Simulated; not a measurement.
The calculation used DFT PBE, scalar-relativistic, plane waves, PAW. Settings: cutoff 420 eV, Γ-centred meshes spaced at most about 0.3 Å⁻¹, and about 0.25 Å⁻¹ or finer for metals (2π included), Gaussian smearing. No spin polarisation.

Temperature and zero-point effects are left out.

Task: Order these relaxed structures of Al3SiNi by energy, lowest first, with the energy over the lowest of them.
A.

Space group Pm-3m (No. 221). a = 4.694 Å, b = 4.694 Å, c = 4.694 Å, α = 90.00°, β = 90.00°, γ = 90.00°
```json
{"atom": "Al", "site": "3d", "symmetry": "4/mm.m", "x": "0.5000", "y": "0.0000", "z": "0.0000"}
{"atom": "Si", "site": "1a", "symmetry": "m-3m", "x": "0.0000", "y": "0.0000", "z": "0.0000"}
{"atom": "Ni", "site": "1b", "symmetry": "m-3m", "x": "0.5000", "y": "0.5000", "z": "0.5000"}
```

B.

Space group P4mm (No. 99). a = 3.784 Å, b = 3.784 Å, c = 6.223 Å, α = 90.00°, β = 90.00°, γ = 90.00°
```json
{"atom": "Al", "site": "2c", "symmetry": "2mm.", "x": "0.5000", "y": "0.0000", "z": "0.6623"}
{"atom": "Al", "site": "1b", "symmetry": "4mm", "x": "0.5000", "y": "0.5000", "z": "0.3512"}
{"atom": "Si", "site": "1b", "symmetry": "4mm", "x": "0.5000", "y": "0.5000", "z": "0.9628"}
{"atom": "Ni", "site": "1a", "symmetry": "4mm", "x": "0.0000", "y": "0.0000", "z": "0.9103"}
```

Result: B (0 meV/atom), A (771 meV/atom). Forms: B P4mm; A antiperovskite type, Pm-3m. Counting Al or Ni atoms around Si (for each partner element, those within 1.25 times its shortest distance or 1.15 times the sum of covalent radii, where it is the nearest in units of that sum or under 1.3): B has Si 9; A has Si 6. Both come from invented guesses. Even the lowest of the cells shown lies +0.11 eV/atom against the elements.

Cells relaxed within their symmetry can be saddle points. Some candidate types were left out of the draw beforehand, so a known form may be missing.
